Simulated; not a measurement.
Level: PBE, no spin polarisation; 420 eV; 3×3×2 (shifted by 0, 0.5, 0.5 steps) mesh; fermi-dirac occupations (width 0.1 eV); the program, fixed geometry.

Computed maps in the lattice plane spanned by a (left to right, 5.78 Å, 18 points from zero) and c (bottom to top, 8.93 Å, 26 points from zero), 88° apart, at height 0.982 along b. The fields are smooth PAW ones with compensation charges, not the true ones near nuclei.

Valence density. Digits on a logarithmic scale: 0 up to 0.03 e/Å³, each further digit a factor of 1.6, 9 from 1.3 e/Å³ up:
```
999642100000245799
998532000001234689
886431112332223468
996421235665422357
875321368998642346
554212579999853234
221102589999963112
000002589999863000
000001368999752000
000000246776530000
000000013343200000
000000000110000000
000000000000000000
000000000000000000
000000012210000000
000001345543100000
321013578876310123
543124799998521245
764225899999632457
864325899999633468
764324689998532457
554322467876422455
665321234443223456
997532111111234689
999642100001245899
999742100001246899
```

ELF. Ten even steps from '0' (0.00) to '9' (1.00):
```
455222100001332355
343221000000122234
654320001220002234
999620036776200369
999710278888720289
999400588668860059
997101787106872017
541001688537873002
000000478888872000
000000047888741000
000000001343200000
000000000000000000
000010000000000000
000000000000000000
100000001100000001
851000256763000168
995002788887400499
998004887788610799
999105883168710899
999204884268711899
998202788888501799
543100378886101245
111100025641001111
443211000000022234
455221100000232355
245222200002442353
```

The cell is Rb2H4Pd. Which atoms lie within 0.2 Å of this plane, and where (fractions of a and c)?

Pd at (0.99, 0.00), H at (0.98, 0.24), H at (0.02, 0.84), Rb at (0.49, 0.25), Rb at (0.54, 0.72). The whole cell:
```xyz
14
Lattice="5.7775 -0.0350 0.1264 -0.0350 5.9787 0.0415 0.1843 0.0605 8.9283" Properties=species:S:1:pos:R:3 pbc="T T T"
Pd    5.6785    5.8359    0.1683
Pd    3.0325    2.8461    4.6012
H     1.2197    1.2648    0.1879
H     1.8447    4.3519    4.6622
H     4.5019    4.9198    0.1373
H     4.0699    1.7794    4.5470
H     5.6644    5.9551    2.3025
H     3.0845    3.0372    6.2525
H     2.8864    3.0632    2.8798
H     0.2317    5.9117    7.5245
Rb    0.1677    2.8022    2.1249
Rb    5.8412    2.8300    6.7417
Rb    2.8510    0.0654    2.3271
Rb    3.2296    0.0835    6.5345
```

Origin: a strained cell with displaced atoms, so it need not be a known compound. Caveats: atoms or cell far from equilibrium.

The run behind this (14 atoms in its input) took 3.7 s of wall time on 2 threads (processor not recorded). The program was a development build.
